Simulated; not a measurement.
Input

```yaml
crystal:
  lattice:
    - [0.0, 3.1128011908, 3.1128011908]
    - [3.1128011908, 0.0, 3.1128011908]
    - [3.1128011908, 3.1128011908, 0.0]
  atoms:
    - { symbol: Al, position: [0.125, 0.125, 0.125] }
    - { symbol: Al, position: [0.875, 0.875, 0.875] }
hamiltonian:
  xc: pbesol
  pseudopotentials:
    kind: paw
    paw:
      Al: "pseudopotentials/Al.paw"
basis:
  ecutwfc: 420
  fft_grid_basis: typed
kpoints:
  mp_grid: { grid: [10, 10, 10], shift: [0, 0, 0] }
magnetization:
  spin_polarized: false
scf:
  occupations: { method: fermi_dirac, width: 0.1 }
  lower_state_search: "off"
output:
  stress: true
```

Output

```
Warning: the record states the generating functional pbe (its physics header spells it `PBE`), which answers neither for hamiltonian.xc's functional nor for the pbesol family's — results may be inconsistent (PPs are generated against a specific XC)
Engine: dft, aarch64-unknown-linux-gnu
Pseudopotentials: kind: paw
Pseudopotential: Al, paw, valence charge 3, recommended cutoff 420 eV (normal) 
Functional definition: PBEsol
  exchange = pbesol_x
  correlation = pbesol_c
Crystal: 2 atoms, lattice volume = 60.323 Å³
Basis set: ecut = 420 eV, 1243 PW (Γ)
Bands: 7, of which v1, the nominal top of the filled ones, is band 3 counted from 1 (2 counted from 0)
Symmetry: 48 space group operations
Space group: Fd-3m (ITA 227), of the structure as read, at distance tolerance 3.9e-5 Å
k-points: 47 of 1000
Non-local potential: Al, projectors of the file, l = 0: 2, l = 1: 2, l = 2: 1
PAW form: soft (Blöchl's): semilocal exchange-correlation on the pseudo side does not see the compensation charge
PAW frozen core: Al, regenerated for the run's functional, and the local potential with it (the file was generated under x = pbe(κ = 0.804, μ = 0.2195149727645171), c = pbe(β = 0.06672455060314922))
PAW one-centre angular grid: Al, 110 points (default); XC on 64 Gauss nodes
Initial density: superposition of atomic densities (neutral atoms: chi_scale 0, normalization atom), corrected by the library's trained network
Initial wavefunctions: pseudopotential atomic-orbital guess
Functional: x = pbesol(κ = 0.804, μ = 0.12345679012345678), c = pbesol(β = 0.046)
SCF iter   1: F=—  HF=-1047.366892 eV  |F-HF|=—  |Δ(HF+E_count)|=         —  Δρ=1.27e-3  dr2=2.03e-3  ethr=1.77e-3  ⟨swp⟩=5.6  Hψ=2988  notcnv=0
SCF iter   2: F=—  HF=-1047.367371 eV  |F-HF|=—  |Δ(HF+E_count)|=   4.79e-4  Δρ=8.82e-4  dr2=1.01e-3  ethr=3.38e-5  ⟨swp⟩=1.1  Hψ=708  notcnv=0
SCF iter   3: F=—  HF=-1047.367890 eV  |F-HF|=—  |Δ(HF+E_count)|=   5.18e-4  Δρ=9.24e-5  dr2=1.20e-5  ethr=1.68e-5  ⟨swp⟩=2.4  Hψ=472  notcnv=0
SCF iter   4: F=—  HF=-1047.367893 eV  |F-HF|=—  |Δ(HF+E_count)|=   3.73e-6  Δρ=1.90e-5  dr2=4.40e-7  ethr=2.00e-7  ⟨swp⟩=2.3  Hψ=484  notcnv=0
iter 5 did not close the SCF: its close was put off for the readings that it lacked (scf_convergence_deferred on its scf_iter line)
SCF iter   5: F=-1047.367893 eV  HF=-1047.367893 eV  |F-HF|=7.19e-10  |Δ(HF+E_count)|=   1.38e-7  Δρ=4.62e-6  dr2=1.44e-8  ethr=7.33e-9  ⟨swp⟩=2.0  Hψ=456  notcnv=0
SCF iter   6: F=-1047.367893 eV  HF=-1047.367893 eV  |F-HF|=1.14e-12  |Δ(HF+E_count)|=  7.45e-10  Δρ=1.36e-7  dr2=1.50e-11  ethr=2.39e-10  ⟨swp⟩=1.8  Hψ=982  notcnv=0
SCF 1 converged in 6 iterations: F = -1047.367893 eV  dr2 = 1.50e-11
SCF converged after 6 iterations
Free energy (F): -1047.367893 eV
Harris-Foulkes:  -1047.367893 eV  (|F-HF|=1.14e-12)
Internal energy: -1047.314256 eV  (E = F + TS)
E sigma→0 (E₀):  -1047.341075 eV
Entropy (-TS):   -0.053637 eV (-26.819 meV/atom)
Fermi energy:    2.163146 eV
--- Per-component energies (eV) ---
  E_band       = -5.202111
  E_kinetic    = 38.083785
  E_local      = -17.774778  (includes V_loc(G=0)·N_el)
  E_nonlocal   = 21.934132
  E_hartree    = 5.921578
  E_xc         = -74.099718
  E_vxc        = -52.146784  (∫ρ·V_xc dr)
  E_paw        = -909.281899  (= ΣΔE_a)
  E_vpaw       = -7.141603  (= ΣTr[D̂ρ^β])
  E_aug_tail   = -0.000004  (compensation charges beyond the density's cutoff)
  E_ewald      = -112.135629
  E_core_change = 0.038278  (= ΣΔE_core)
  E_smearing   = -0.053637  (= −TS)
  E_closure    = 0.000000  (closes the sum)
  Σ components = -1047.367893   (vs F -1047.367893, Δ=0.00e0)
--- Stress (GPa, compression-positive) ---
       -3.547989      -0.000000      -0.000000
       -0.000000      -3.547989      -0.000000
       -0.000000      -0.000000      -3.547989
  P = ⅓ Tr σ = -3.5480 GPa (-35.480 kbar)
```

Cost: the PBEsol equation of state behind this (2 atoms in its input) needed 0.79 s of wall time on 2 threads of Arm Neoverse V1. The host was shared with other jobs. The program was a development build.
